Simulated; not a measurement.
**Is this CsLi2GaN2 structure a true minimum?**

The structure comes from a generated guess, relaxed at this level; another structure or a mixture of phases may lie lower.

All numbers below come from DFT PBE, scalar-relativistic, plane waves, PAW. Plane waves to 420 eV, a k mesh through Γ of 8×8×8 on the computed 6-atom cell and Gaussian smearing (0.02 eV); no spin polarisation.

The cell below (6 atoms, space group I4/mmm (No. 139)) is relaxed within its symmetry.

```
CELL_PARAMETERS angstrom
-2.26723 2.26723 5.00837
2.26723 -2.26723 5.00837
2.26723 2.26723 -5.00837
ATOMIC_POSITIONS crystal
Cs 0.50000 0.50000 0.00000
Li 0.25000 0.75000 0.50000
Li 0.75000 0.25000 0.50000
Ga 0.00000 0.00000 0.00000
N 0.82301 0.82301 0.00000
N 0.17699 0.17699 0.00000
```

For the test a repeat of it with 12 atoms (edges 4.53, 5.95, 8.75 Å) was strained at random (σ = 1.5 % a component), the atoms were moved at random (σ = 0.15 Å), and all was relaxed again on a coarse 4×4×4 mesh (in the run’s order of axes) with 0.10 eV smearing, with no symmetry imposed.

Question: Does it come back?

Answer: It doesn't return. The energy falls by 185 meV/atom on that mesh, the volume changes by 33.1 %, and the end has space group P-1 (No. 2) at a loose tolerance. Relaxed again on a 6×6×4 mesh with 0.02 eV smearing, the new structure lies 185 meV/atom below the first (mesh in the axes of the run's cell; the cell below is made exact in the group named). Space group P-1 (No. 2), triclinic, a = 6.306 Å, b = 6.578 Å, c = 7.634 Å, α = 73.7°, β = 72.4°, γ = 68.1°. Cs has 1 Li at 3.08 Å, 5 N at 3.30–3.60 Å, 1 Li at 3.32 Å and 2 Li at 3.53–3.61 Å; Li on its first site has 3 N at 1.98–2.03 Å, 2 Li at 2.41–2.46 Å, 2 Ga at 2.95–2.98 Å, 1 Cs at 3.08 Å and 1 Cs at 3.61 Å; Ga on its first site has 2 N at 1.77 Å, 4 Li at 2.95–2.97 Å, 2 Li at 3.72 Å, 2 Ga at 3.82 Å and 2 Cs at 3.84 Å; N on its first site has 1 Ga at 1.76 Å, 3 Li at 1.98–2.01 Å, 2 N at 3.15–3.20 Å, 2 Cs at 3.39–3.56 Å and 1 N at 3.52 Å; 3 more sites not described.

```
CELL_PARAMETERS angstrom
6.30639 0.00000 0.00000
2.45547 6.10225 0.00000
2.30409 1.38173 7.14576
ATOMIC_POSITIONS crystal
Cs 0.39146 0.49033 0.27528
Cs 0.60854 0.50967 0.72472
Li 0.62908 0.98072 0.34467
Li 0.62480 0.97966 0.85192
Li 0.37520 0.02034 0.14808
Li 0.37092 0.01928 0.65533
Ga 0.00000 0.00000 0.00000
Ga 0.00000 0.00000 0.50000
N 0.29662 0.98850 0.42777
N 0.30816 0.93729 0.93884
N 0.69184 0.06271 0.06116
N 0.70338 0.01150 0.57223
```

Wall time of the runs, where recorded: PBE single point (12 atoms), 4.6 s; PBE cell relaxation (3 runs, 6 to 12 atoms), 12 s to 9.8 min each. They ran on one thread of AMD EPYC 9R45 (Zen 5). Launch command: `dft run input.yaml --threads 1 --pin off --max-ram 2560MiB --backend cpu --events-out ev --progress --plain --runs-dir out`. Each time covers all that its run computed. The hosts were shared, so the times are rough. The program was a development build.
